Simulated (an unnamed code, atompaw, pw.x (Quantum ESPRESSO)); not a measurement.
# Equation-of-state test of one PAW (atompaw) potential (H)

| Quantity | Value |
| --- | --- |
| Element | H (Z = 1) |
| Generator | atompaw 4.2.0.5 |
| Type | PAW |
| Functional | PBEsol |
| Relativity | scalar-relativistic |
| Frozen core | none |
| Valence charge | 1 |
| Reference configuration | 1s1 |
| Partial waves | 1s (bound): rc 1.25 bohr; 1s channel at 0.85 Ry: rc 1.25 bohr; 2p channel at -0.05 Ry: rc 1.25 bohr |
| Local potential | troulliermartins scheme with l = 2 at 1 Ry, radius 1.00 bohr |
| Core correction | none |
| Augmentation charge | sinc compensation charge, radius 1.15 bohr; PAW radius 1.25 bohr; waves and projectors: custom rrkj vanderbiltortho |

Crystal test: fcc H in pw.x 7.5, no spin, 18³ k-points, Fermi–Dirac smearing 0.01 Ry, cutoffs 40/400 Ry. The reference is all-electron LAPW (unnamed code) with the same functional, mesh and smearing; V0 and B0 come from Birch–Murnaghan fits to the pressures at five volumes. Errors are pseudo minus all-electron; Δ is the rms difference of the E(V) curves that follow from these fits, minima aligned, over ±6 % about the mean V0. Mesh and smearing are coarse, so the numbers serve the comparison and aren't converged zero-temperature values; the lattice is a test structure that the element need not adopt.

```csv
V (Å³/atom),P all-electron (GPa),P pseudo (GPa)
2.771,6.23,6.18
2.844,2.90,2.84
2.917,-0.10,-0.15
2.990,-2.80,-2.85
3.063,-5.23,-5.28
```

All-electron: a0 = 2.267 Å (V0 = 2.91 Å³/atom), B0 = 114.1 GPa.

Pseudopotential: mean pressure error (GPa): -0.05; a0 (Å): 2.267; a0 error (%): -0.01; B0 error (%): +0.1; Δ (meV/atom): 0.0.

**Question.** At the middle volume, how do free energy and pressure move when the wave cutoff is lowered (ecutrho held at 400 Ry)?

**Answer.**

```
cutoff (Ry)  shift of F (meV/atom)  shift of P (GPa)
         18                  +46.9             -6.59
         24                  +12.2             -2.15
         32                   +1.0             -0.24
```

The run at the middle volume (195 k-points, 4 iterations) took about 1.4 s on one core of a shared host (AMD EPYC 9R45 96-Core Processor, 96 threads, 376 GiB, load 33).
